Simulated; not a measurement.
**FeBiO₃ under strain — contact hyperfine fields**

Cell: a diffraction structure from the COD, relaxed with PBE at fixed cell and then changed (z stretched by 1 %, ions relaxed).

```xyz
10
Lattice="5.5769 0.0000 0.0000 -2.7883 4.8299 0.0000 -0.0001 -3.2192 4.6637" Properties=species:S:1:pos:R:3 pbc="T T T"
Fe    1.5629    1.4099    3.6941
Fe   -1.2254    3.0195    1.3623
Bi    4.3515   -0.2003    2.1618
Bi    1.5628   -1.8099    4.4937
O     3.2273    1.9016    2.8136
O     0.3051    2.6055    2.8134
O     0.0324    4.2151    0.4815
O     1.1565   -0.2771    2.8134
O    -0.8191    1.3325    0.4816
O     2.6872    3.5112    0.4818
```

Atoms are numbered from 1 in the order listed; like atoms form one site, named after its first atom.

Level of theory: DFT, PBE, plane waves and PAW, scalar-relativistic, collinear spin, 420 eV cutoff, Γ-centred 7×8×7 k-points, Fermi–Dirac smearing 0.02 eV. Start moments as typed (μB): 5 on each Fe, none on the rest. The program fits them to the shells of the files, so those used differ somewhat.

B_c = (2μ₀/3)μB(ρ↑ − ρ↓), with the spin density averaged over the Thomson radius around the nucleus, 7.77 T per e/Å³, positive along the up direction of the run. The valence column is what the valence and semicore waves of the PAW files give as listed; the rest comes from solving these waves and the inner shells again in each spin's potential.

Task: What moments and contact fields does each site carry?

Result: The cell's net moment is 0.00 μB. One atom of each set is listed; on Fe, Bi and O some atoms of the set carry the same values with the opposite sign.

```json
{"site": "Fe", "atom": "1", "m (μB)": "3.47", "B_c (T)": "-34.0", "valence column (T)": "37.2", "rest (T)": "-71.1"}
{"site": "Bi", "atom": "3", "m (μB)": "0.00", "B_c (T)": "12.8", "valence column (T)": "12.7", "rest (T)": "0.1"}
{"site": "O", "atom": "5", "m (μB)": "0.08", "B_c (T)": "0.9", "valence column (T)": "1.9", "rest (T)": "-0.9"}
```

On Fe the field amounts to -9.8 T per μB of the site's moment: core polarisation sets it against the moment.

The moments were started parallel, and the run ended with some of them reversed. The magnetic order is the one that the run reached from its start moments, not necessarily the measured one. Spin–orbit coupling is left out, which matters on Bi. Semilocal functionals underestimate core polarisation, so for a given moment the contact field on a magnetic ion comes out too small, by up to a factor of two. Orbital and dipolar fields are left out; they are small for half-filled shells and for d³ or d⁸ ions in regular octahedra, but can rival the contact field on other open-shell ions. Fields under about 2 T can be off by more than a tenth.

The relaxation (4 steps) took 5.5 min of wall time (21 min of CPU time) and 3.3 GiB at its peak, on 4 threads of Intel Xeon Platinum 8488C (Sapphire Rapids) (x86_64; 8 cores open to the job, memory cap 8.0 GiB, no GPU), a shared host with a load of 0.6 a core.
